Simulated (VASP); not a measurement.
Runs of VASP 6.6.1 on Fe. It takes space group Fd-3m (No. 227, cubic). Conventional cell: a = 4.943 Å, b = 4.943 Å, c = 4.943 Å, α = 90.00°, β = 90.00°, γ = 90.00°. Fe (site symmetry -43m) has 4 Fe at 2.14 Å as nearest neighbours. The cell was built by a generator and needn't be a form met in nature.

```csv
task,cell,k mesh,cutoff (eV),gap on the mesh (eV),pressure (GPa)
single point,"Fd-3m, 15.1 Å³/atom",11 × 11 × 11,520,none,-0.9
single point,"Fd-3m, 15.1 Å³/atom",18 × 18 × 18,520,none,(a)
single point,"Fd-3m, 16.31 Å³/atom",12 × 12 × 12,520,none,-9.3
relaxation of cell and atoms,relaxed,11 × 11 × 11,600,none,-0.1
```

Alike in all rows: level BLYP; potentials or basis VASP PAW PBE potentials, release 64 (Fe); no spin polarisation; smearing fermi-dirac 0.1 eV.

Question: Estimate the missing entries.

Answer: (a) -0.8.

Caveats: the PAW data sets were made with another functional, which shifts forces and pressure a little; the run has no spin polarisation.

A gap of «none» marks a metal or a gap under the smearing width.

Wall time of the runs with 2 atoms in the input: BLYP single point (3 runs), 46 to 80 s each; BLYP cell relaxation, 80 s. They ran on one MPI rank of Intel Xeon Platinum 8375C (Ice Lake). The times give a sense of scale, and aren't a controlled comparison. The hosts were shared, so the times are rough.
